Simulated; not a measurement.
**What a trial cell of Cd3F relaxes into**

Level of theory: DFT PBE, scalar-relativistic, plane waves, PAW. Cutoff 420 eV, Γ-centred k mesh, Gaussian smearing, no spin polarisation in the final step.

Cd3F was placed on the anti-AlF3 structure type (R-3c, No. 167), with F in place of Al, Cd in place of F, at a guessed volume.

```
CELL_PARAMETERS angstrom
3.13545 1.81025 5.27659
-3.13545 1.81025 5.27659
0.00000 -3.62050 5.27659
ATOMIC_POSITIONS crystal
Cd 0.17750 0.32250 0.75000
Cd 0.75000 0.17750 0.32250
Cd 0.32250 0.75000 0.17750
Cd 0.82250 0.67750 0.25000
Cd 0.25000 0.82250 0.67750
Cd 0.67750 0.25000 0.82250
F 0.50000 0.50000 0.50000
F 0.00000 0.00000 0.00000
```

Cell and atoms relax at zero pressure; the relaxation can't lower the symmetry of the start. After a coarse first stage the cell is made exact in the group found at 0.06 Å.

Formation energies are uncorrected and refer to the elements' standard structures at the same level (F₂ as a molecule).

**Question.** Which crystal results?

**Answer.** It keeps R-3c (No. 167), but not the shape of the type it started on. Conventional cell: a = 6.452 Å, c = 13.903 Å. Around Cd lie 2 F at 2.62 Å, 4 Cd at 2.99–3.10 Å and 4 Cd at 3.30 Å; F is coordinated by 6 Cd at 2.62 Å.

```xyz
8
Lattice="3.2261 1.8626 4.6344 -3.2261 1.8626 4.6344 0.0000 -3.7251 4.6344" Properties=species:S:1:pos:R:3 pbc="T T T"
Cd   -1.4377   -1.8626    5.7930
Cd    2.3319   -0.3138    5.7930
Cd   -0.8942    2.1764    5.7930
Cd    1.4377    1.8626    8.1102
Cd   -2.3319    0.3138    8.1102
Cd    0.8942   -2.1764    8.1102
F     0.0000    0.0000    6.9516
F     0.0000    0.0000    0.0000
```

**Question.** What are its volume, energy, density and gap?

**Answer.** The volume per atom is 20.89 Å³ and the density is 7.08 g/cm³. The energy over the elements is -0.63 eV/atom. The gap on the 6×6×6 mesh is 0 eV (a metal).

The final run used a 6×6×6 mesh on its 8-atom cell and 0.10 eV smearing. The k mesh leaves about 4 meV/atom of noise in metals. A structure relaxed within its symmetry needn't be a true minimum.

Cost: 3 runs of about 4 core-minutes in all, on Arm Neoverse V2 (shared hosts).